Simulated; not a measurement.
Level of theory: DFT PBE, scalar-relativistic, plane waves, PAW. All cells share a 420 eV cutoff and Γ-centred k meshes spaced at most about 0.3 Å⁻¹ (about 0.25 or finer for metals, 2π included). No spin polarisation in the final relaxations.

Temperature and zero-point effects are left out. All come from trial cells, and lower structures may exist.

Question: These unrelaxed guesses for Al₂InSb₃ are each relaxed within their symmetry. Order them by the energy at which they end, lowest first.
A.

```
Al In Sb
1.0
     5.57037    0.00000    0.00000
     0.00000    8.68276    0.00000
     0.00000    0.00000    3.04001
Al In Sb
2 1 3
Direct
  0.00000 0.66667 0.00000
  0.00000 0.33333 0.00000
  0.00000 0.00000 0.00000
  0.50000 0.00000 0.25000
  0.50000 0.66667 0.25000
  0.50000 0.33333 0.25000
```

B.

```
Al In Sb
1.0
     4.09763    0.00000    0.00000
    -2.04881    3.54865    0.00000
     0.00000    0.00000   20.22322
Al In Sb
4 2 6
Cartesian
  2.0488 1.1829 10.1142
  0.0000 2.3658 0.0025
  0.0000 2.3658 6.7436
  0.0000 2.3658 13.4847
  2.0488 1.1829 3.3731
  2.0488 1.1829 16.8552
  2.0488 1.1829 5.8966
  2.0488 1.1829 12.6376
  2.0488 1.1829 19.3787
  0.0000 2.3658 2.5260
  0.0000 2.3658 9.2671
  0.0000 2.3658 16.0082
```

C.

```
Al In Sb
1.0
    -2.05387    2.05387    8.71384
     2.05387   -2.05387    8.71384
     2.05387    2.05387   -8.71384
Al In Sb
2 1 3
Cartesian
  0.0000 0.0000 11.6185
  0.0000 0.0000 5.8092
  0.0000 0.0000 0.0000
  0.0000 2.0539 1.4523
  2.0539 0.0000 4.3569
  0.0000 2.0539 7.2615
```

Answer: C (ends in I-4m2, 0 meV/atom), B (ends in P3m1, 15 meV/atom), A (ends in Pmm2, 0.33 eV/atom).

The k mesh leaves some 4 meV/atom of noise in the energy of each metallic cell. These runs have no spin–orbit coupling, which can matter for Sb. Cells relaxed within their symmetry can be saddle points. Some types were kept out of the candidates beforehand, so the set may lack a known form.

Timing: 3 of the runs behind this (PBE cell relaxation; inputs of 6 to 12 atoms) took 11 to 13 min of wall time each, on one thread of Intel Xeon at 2.5 GHz (Skylake/Cascade Lake). Launch command: `dft run input.yaml --threads 1 --pin off --max-ram 2560MiB --backend cpu --events-out ev --progress --plain --runs-dir out`. The hosts were shared, so the times are rough. The program was a development build.
